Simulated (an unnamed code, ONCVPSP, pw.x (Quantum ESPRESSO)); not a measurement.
## rubidium (Rb): does the ONCV potential hold in the solid?

* Element: rubidium (Rb)
* Generator: ONCVPSP 4.0.1
* Type: optimised norm-conserving Vanderbilt (ONCV)
* Functional: PBE
* Relativity: scalar-relativistic
* Frozen core: [Ar] 3d10
* Valence charge: 9
* Reference configuration: 4s2 4p6 5s1
* Partial waves: 4s+5s: rc 2.35 bohr, ncon 4, nbas 8, qcut 5.4 1/bohr, 2 projectors; 4p: rc 2.45 bohr, ncon 5, nbas 8, qcut 4.6 1/bohr, 1 projector; d scattering state at 0.12 Ha: rc 1.85 bohr, ncon 4, nbas 7, qcut 4.3 1/bohr, local
* Local potential: the d channel
* Core correction: Teter function, fcfact 3.5, rcfact 1.25

Atomic tests: cutoffs needed: 8.8 Ha and 11 Ha (the cutoffs (Ha) at which the residual kinetic energy of the hardest occupied pseudo-wave falls to 1 and 0.1 mHa per electron); ghost test: no bound ghost flagged; GHOST(+) flagged for s at 164.3 eV; largest excitation error: -9.7 meV (all-electron minus pseudo) for 4s2 4p5 5s1, out of 4 test configurations.

Crystal test: fcc Rb in pw.x 7.5, no spin, 8³ k-points, Fermi–Dirac smearing 0.01 Ry, cutoffs 50/200 Ry. The reference is all-electron LAPW (unnamed code) with the same functional, mesh and smearing; V0 and B0 come from Birch–Murnaghan fits to the pressures at five volumes. Errors are pseudo minus all-electron; Δ is the rms difference of the E(V) curves that follow from these fits, minima aligned, over ±6 % about the mean V0. Mesh and smearing are coarse, so the numbers serve the comparison and aren't converged zero-temperature values; the lattice is a test structure that the element need not adopt.

```tsv
V (Å³/atom)	P all-electron (GPa)	P pseudo (GPa)
87.503	0.15	0.15
89.805	0.07	0.06
92.108	-0.00	-0.00
94.411	-0.07	-0.07
96.713	-0.12	-0.12
```

All-electron: a0 = 7.166 Å (V0 = 91.99 Å³/atom), B0 = 2.7 GPa.

Pseudopotential: mean pressure error (GPa): -0.00; a0 (Å): 7.165; a0 error (%): -0.01; B0 error (%): +0.2; Δ (meV/atom): 0.0.

Problem. At the middle volume, how do free energy and pressure move when the wave cutoff is lowered (ecutrho kept at four times it)?

Solution.

```
cutoff (Ry)  shift of F (meV/atom)  shift of P (GPa)
         22                   +8.0             -0.11
         30                   +0.8             -0.00
         40                   +0.1             +0.00
```

Input at the middle volume:

```
&control
  calculation='scf', prefix='x', pseudo_dir='./', outdir='./tmp', tstress=.true., disk_io='none'
/
&system
  ibrav=0, nat=1, ntyp=1, ecutwfc=50, ecutrho=200, nbnd=12,
  occupations='smearing', smearing='fd', degauss=0.01
/
&electrons
  conv_thr=1e-09, mixing_beta=0.4, electron_maxstep=70
/
ATOMIC_SPECIES
Rb 1.0 Rb.UPF
CELL_PARAMETERS angstrom
  0.00000000 3.58444938 3.58444938
  3.58444938 0.00000000 3.58444938
  3.58444938 3.58444938 0.00000000
ATOMIC_POSITIONS crystal
Rb 0.0000 0.0000 0.0000
K_POINTS automatic
8 8 8 0 0 0
```

```bash
pw.x < Rb.scf.in > Rb.scf.out
```

Lines of the output:

```
Message from routine setup:
     using ibrav=0 with symmetry is DISCOURAGED, use correct ibrav instead
     lattice parameter (alat)  =       9.5794  a.u.
     unit-cell volume          =     621.5756 (a.u.)^3
     number of electrons       =         9.00
     number of Kohn-Sham states=           12
     kinetic-energy cutoff     =      50.0000  Ry
     charge density cutoff     =     200.0000  Ry
     scf convergence threshold =      1.0E-09
     Exchange-correlation= PBE
     number of k points=    29  Fermi-Dirac smearing, width (Ry)=  0.0100
     iteration #  1     ecut=    50.00 Ry     beta= 0.40
     total energy              =     -51.15541610 Ry
     estimated scf accuracy    <       0.00133356 Ry
     iteration #  2     ecut=    50.00 Ry     beta= 0.40
     total energy              =     -51.15549087 Ry
     estimated scf accuracy    <       0.00027976 Ry
     iteration #  3     ecut=    50.00 Ry     beta= 0.40
     total energy              =     -51.15553268 Ry
     estimated scf accuracy    <       0.00003251 Ry
     iteration #  4     ecut=    50.00 Ry     beta= 0.40
     total energy              =     -51.15553481 Ry
     estimated scf accuracy    <       0.00000023 Ry
     iteration #  5     ecut=    50.00 Ry     beta= 0.40
     total energy              =     -51.15553577 Ry
     estimated scf accuracy    <       0.00000025 Ry
     iteration #  6     ecut=    50.00 Ry     beta= 0.40
     total energy              =     -51.15553393 Ry
     estimated scf accuracy    <       0.00000295 Ry
     iteration #  7     ecut=    50.00 Ry     beta= 0.40
     total energy              =     -51.15553487 Ry
     estimated scf accuracy    <       0.00000055 Ry
     iteration #  8     ecut=    50.00 Ry     beta= 0.40
     total energy              =     -51.15553483 Ry
     estimated scf accuracy    <       0.00000012 Ry
     iteration #  9     ecut=    50.00 Ry     beta= 0.40
     total energy              =     -51.15553484 Ry
     estimated scf accuracy    <          4.7E-09 Ry
     iteration # 10     ecut=    50.00 Ry     beta= 0.40
     total energy              =     -51.15553484 Ry
     estimated scf accuracy    <          8.9E-09 Ry
     iteration # 11     ecut=    50.00 Ry     beta= 0.40
     total energy              =     -51.15553484 Ry
     estimated scf accuracy    <          1.9E-09 Ry
     iteration # 12     ecut=    50.00 Ry     beta= 0.40
     the Fermi energy is     1.8740 ev
!    total energy              =     -51.15553484 Ry
     estimated scf accuracy    <          9.5E-10 Ry
     smearing contrib. (-TS)   =      -0.00418012 Ry
     The total energy is F=E-TS. E is the sum of the following terms:
     one-electron contribution =     -27.99978212 Ry
     hartree contribution      =      14.66351799 Ry
     xc contribution           =     -10.40187502 Ry
     ewald contribution        =     -27.41321557 Ry
     convergence has been achieved in  12 iterations
          total   stress  (Ry/bohr**3)                   (kbar)     P=       -0.03
     Message from routine punch:
     Nothing written, as per user request (disk_io='none')
```

The run at the middle volume (29 k-points, 12 iterations) took about 37 s on one core of a shared host (Intel(R) Xeon(R) Platinum 8375C CPU @ 2.90GHz, 64 threads, 248 GiB, load 50).
